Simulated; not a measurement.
Geometry optimisation: input, command and trajectory.

```yaml
crystal:
  lattice:
    - [4.5341639503, 0.0, 0.0]
    - [0.0, 4.5341639503, 0.0]
    - [0.0, 0.0, 4.5341639503]
  atoms:
    - { symbol: B, position: [0.0, 0.0, 0.0] }
    - { symbol: B, position: [0.5, 0.5, 0.5] }
    - { symbol: Rh, position: [0.0, 0.5, 0.25] }
    - { symbol: Rh, position: [0.0, 0.5, 0.75] }
    - { symbol: Rh, position: [0.25, 0.0, 0.5] }
    - { symbol: Rh, position: [0.75, 0.0, 0.5] }
    - { symbol: Rh, position: [0.5, 0.75, 0.0] }
    - { symbol: Rh, position: [0.5, 0.25, 0.0] }
basis:
  ecutwfc: 420
kpoints:
  mp_grid: { grid: [4, 4, 4] }
hamiltonian:
  xc: pbe
scf:
  occupations: { method: gaussian, width: 0.1 }
  lower_state_search: "off"
output:
  forces: true
  stress: true
  eigenvalues: true
relax:
  adjacent_minimum: "off"
  f_tol: 0.04
  max_steps: 70
  cell: { stress_tol: 0.4 }
```

```bash
dft run input.yaml --threads 1 --pin off --max-ram 2560MiB --backend cpu --events-out ev --progress --plain --runs-dir out
```

Theory: DFT PBE, scalar-relativistic, plane waves, PAW.

Of 5 frames 5 are shown, positions in Å and forces in eV/Å; the SCF threshold varies from step to step. Steps run on the plane waves of an earlier cell, with a Pulay correction in the pressure. The basis is chosen afresh for the last frame, the zero of the energies, and at times for earlier ones too; energy and pressure step there, also at an unchanged geometry.

```xyz
8
Lattice="4.5342 0.0000 0.0000 0.0000 4.5342 0.0000 0.0000 0.0000 4.5342" Properties=species:S:1:pos:R:3:forces:R:3 pbc="T T T" step=1 free_energy_over_end_meV_per_atom=108.67 pressure_GPa=30.54
B     0.0000    0.0000    0.0000    0.0000    0.0000    0.0000
B     2.2671    2.2671    2.2671    0.0000    0.0000    0.0000
Rh    0.0000    2.2671    1.1335    0.0000    0.0000    0.0000
Rh    0.0000    2.2671    3.4006    0.0000    0.0000    0.0000
Rh    1.1335    0.0000    2.2671    0.0000    0.0000    0.0000
Rh    3.4006    0.0000    2.2671    0.0000    0.0000    0.0000
Rh    2.2671    3.4006    0.0000    0.0000    0.0000    0.0000
Rh    2.2671    1.1335    0.0000    0.0000    0.0000    0.0000
8
Lattice="4.7559 0.0000 0.0000 0.0000 4.7559 0.0000 0.0000 0.0000 4.7559" Properties=species:S:1:pos:R:3:forces:R:3 pbc="T T T" step=2 free_energy_over_end_meV_per_atom=17.14 pressure_GPa=-8.67
B     0.0000    0.0000    0.0000    0.0000    0.0000    0.0000
B     2.3780    2.3780    2.3780    0.0000    0.0000    0.0000
Rh    0.0000    2.3780    1.1890    0.0000    0.0000    0.0000
Rh    0.0000    2.3780    3.5669    0.0000    0.0000    0.0000
Rh    1.1890    0.0000    2.3780    0.0000    0.0000    0.0000
Rh    3.5669    0.0000    2.3780    0.0000    0.0000    0.0000
Rh    2.3780    3.5669    0.0000    0.0000    0.0000    0.0000
Rh    2.3780    1.1890    0.0000    0.0000    0.0000    0.0000
8
Lattice="4.7032 0.0000 0.0000 0.0000 4.7032 0.0000 0.0000 0.0000 4.7032" Properties=species:S:1:pos:R:3:forces:R:3 pbc="T T T" step=3 free_energy_over_end_meV_per_atom=2.08 pressure_GPa=-1.70
B     0.0000    0.0000    0.0000    0.0000    0.0000    0.0000
B     2.3516    2.3516    2.3516    0.0000    0.0000    0.0000
Rh    0.0000    2.3516    1.1758    0.0000    0.0000    0.0000
Rh    0.0000    2.3516    3.5274    0.0000    0.0000    0.0000
Rh    1.1758    0.0000    2.3516    0.0000    0.0000    0.0000
Rh    3.5274    0.0000    2.3516    0.0000    0.0000    0.0000
Rh    2.3516    3.5274    0.0000    0.0000    0.0000    0.0000
Rh    2.3516    1.1758    0.0000    0.0000    0.0000    0.0000
8
Lattice="4.6916 0.0000 0.0000 0.0000 4.6916 0.0000 0.0000 0.0000 4.6916" Properties=species:S:1:pos:R:3:forces:R:3 pbc="T T T" step=4 free_energy_over_end_meV_per_atom=1.47 pressure_GPa=-0.02
B     0.0000    0.0000    0.0000    0.0000    0.0000    0.0000
B     2.3458    2.3458    2.3458    0.0000    0.0000    0.0000
Rh    0.0000    2.3458    1.1729    0.0000    0.0000    0.0000
Rh    0.0000    2.3458    3.5187    0.0000    0.0000    0.0000
Rh    1.1729    0.0000    2.3458    0.0000    0.0000    0.0000
Rh    3.5187    0.0000    2.3458    0.0000    0.0000    0.0000
Rh    2.3458    3.5187    0.0000    0.0000    0.0000    0.0000
Rh    2.3458    1.1729    0.0000    0.0000    0.0000    0.0000
8
Lattice="4.6916 0.0000 0.0000 0.0000 4.6916 0.0000 0.0000 0.0000 4.6916" Properties=species:S:1:pos:R:3:forces:R:3 pbc="T T T" step=5 free_energy_over_end_meV_per_atom=0.00 pressure_GPa=0.06
B     0.0000    0.0000    0.0000    0.0000    0.0000    0.0000
B     2.3458    2.3458    2.3458    0.0000    0.0000    0.0000
Rh    0.0000    2.3458    1.1729    0.0000    0.0000    0.0000
Rh    0.0000    2.3458    3.5187    0.0000    0.0000    0.0000
Rh    1.1729    0.0000    2.3458    0.0000    0.0000    0.0000
Rh    3.5187    0.0000    2.3458    0.0000    0.0000    0.0000
Rh    2.3458    3.5187    0.0000    0.0000    0.0000    0.0000
Rh    2.3458    1.1729    0.0000    0.0000    0.0000    0.0000
```

The start puts this composition into another compound's structure type, which needn't suit it. At the end the space group is Pm-3n (tolerance 0.05 Å).

Time: 20 s on 1 thread of Arm Neoverse V1, with other jobs on the host, peak memory 0.37 GiB.

The k mesh is coarse.